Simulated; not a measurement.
An ordered 4-atom cell of Ba2SeO on the rocksalt lattice (P4/mmm), relaxed with r2SCAN. It is tetragonal, P4/mmm (No. 123); conventional cell a = 4.401 Å, c = 6.235 Å, 30.19 Å³ an atom. O has 6 Ba at 3.11–3.12 Å; Ba has 4 Se at 3.11 Å and 2 O at 3.12 Å; Se has 6 Ba at 3.11–3.12 Å; Ba has 4 O at 3.11 Å and 2 Se at 3.12 Å.

The axes x, y and z are those of this cell:
```yaml
crystal:
  lattice:
    - [4.40105, 0.00000, 0.00000]
    - [0.00000, 4.40105, 0.00000]
    - [0.00000, 0.00000, 6.23515]
  atoms:
    - { symbol: O, position: [0.00000, 0.00000, 0.00000] }
    - { symbol: Ba, position: [0.00000, 0.00000, 0.50000] }
    - { symbol: Se, position: [0.50000, 0.50000, 0.50000] }
    - { symbol: Ba, position: [0.50000, 0.50000, 0.00000] }
```

Unstrained: PBE gives a direct gap of 1.477 eV at Γ. r2SCAN gives a direct gap of 1.812 eV at Γ. HSE06 gives a direct gap of 2.530 eV at Γ. Meshes: PBE 6×6×4, r2SCAN 6×6×4, HSE06 4×4×4. Strains are changes of length per length, and xy shears are angles. After each strain the atoms were relaxed again with r2SCAN within the symmetry that the strain leaves, so tilts or polar shifts that break it weren't tested; points keep the names that they have in the unstrained zone. All values are calculated for a non-magnetic cell, which may be hypothetical.

Task: Apply isotropic -1.3 % on every length. How far does the gap move, against the unstrained cell?

Result: PBE: the gap goes from 1.477 to 1.453 eV (-0.024 eV). r2SCAN: the gap goes from 1.812 to 1.793 eV (-0.019 eV). The r2SCAN energy rises by 7.0 meV an atom.

Task: Estimate what xy shear, engineering strain (angle) +4.07 % does to the gap.

Result: PBE: the gap goes from 1.477 to 1.454 eV (-0.023 eV); with r2SCAN the top three valence levels at Γ, grouped 2+1 from the top over 51 meV, become 1+1+1 over 83 meV. r2SCAN: the gap goes from 1.812 to 1.790 eV (-0.022 eV). HSE06: the gap goes from 2.530 to 2.522 eV (-0.008 eV). The r2SCAN energy rises by 6.4 meV an atom.

The runs are scalar-relativistic, without spin-orbit coupling.

The meshes of the hybrids are coarse, so their gaps aren't converged to the digits shown.

The splittings at Γ are without spin-orbit coupling, which regroups them where it is of like size or larger.

Wall times with 4 atoms in the input: PBE single point (2 runs), 4.5 to 5.9 s each on 4 threads; PBE band structure, 6.9 s on 2 threads; r2SCAN single point (3 runs), 9.6 to 13 s each on 2 to 4 threads; PBE relaxation, 14 s on 2 threads; r2SCAN relaxation, 28 s on 2 threads; HSE06 single point (2 runs), 2 to 3.2 min each on 2 to 4 threads. The processor wasn't recorded. Launch command of the longest: `dft run input.yaml --threads 4 --pin off --max-ram 3686MiB --backend cpu --events-out ev --progress --plain --runs-dir out`. The times give a sense of scale, and aren't a controlled comparison. The program was a development build.
